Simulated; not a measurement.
SbICl₂F₆ — ¹²⁷I nuclear quadrupole resonance

Cell: an entry of the Crystallography Open Database (COD), its atoms then relaxed with PBE in this cell.

```cif
data_SbICl2F6
_symmetry_space_group_name_H-M 'Cmce'
_symmetry_Int_Tables_number 64
_cell_length_a 10.7510
_cell_length_b 12.0870
_cell_length_c 12.9820
_cell_angle_alpha 90.000
_cell_angle_beta 90.000
_cell_angle_gamma 90.000
loop_
_atom_site_label
_atom_site_type_symbol
_atom_site_symmetry_multiplicity
_atom_site_Wyckoff_symbol
_atom_site_fract_x
_atom_site_fract_y
_atom_site_fract_z
Sb Sb 8 f 0.5000 0.7038 0.9391
I I 8 e 0.2500 0.0891 0.2500
Cl Cl 16 g 0.1615 0.9636 0.3617
F17 F 8 f 0.5000 0.8482 0.9996
F21 F 16 g 0.6285 0.6577 0.0304
F29 F 16 g 0.6260 0.7566 0.8417
F37 F 8 f 0.5000 0.5658 0.8684
```

One atom of each set is listed; the run and its k-mesh use a cell of 40 atoms with edges of 8.09, 8.09, 12.98 Å.

All values are calculated (DFT, PBE, plane waves and PAW (field gradients read without the response of the frozen cores, which leaves them typically 4 to 6 % off), scalar-relativistic, 420 eV cutoff, Γ-centred 3×3×2 k-points, Fermi–Dirac smearing 0.02 eV), not measured.

¹²⁷I: I = 5/2, Q = -688.2 mb (year-2017 value). Static lattice, zero field.

**Question.** The simulated lines lie at 460.3, 882.9 MHz. What are |C_Q|, η and |V_zz| at I?

**Answer.** For I = 5/2 and η = 0 the lines are 3|C_Q|/20 and twice that; η pulls their ratio below 2. Here |C_Q| = 2963 MHz, η = 0.18 and |V_zz| = 178.0 × 10²¹ V/m². The calculation gives V_zz negative; the lines don't show the sign. The site has 2 Cl at 2.30 Å, angle 98°.

At I V_zz stands upright on the plane of its two bonds (within 2°).

Without spin–orbit coupling the gradients at and beside I can be off by some per cent, at some sites by more.

The run took 51 s of wall time (3.3 min of CPU time) and 3.8 GiB at its peak, on 4 threads of Arm Neoverse V2 (aarch64; 8 cores open to the job, memory cap 8.0 GiB, no GPU), a shared host with a load of 0.7 a core.
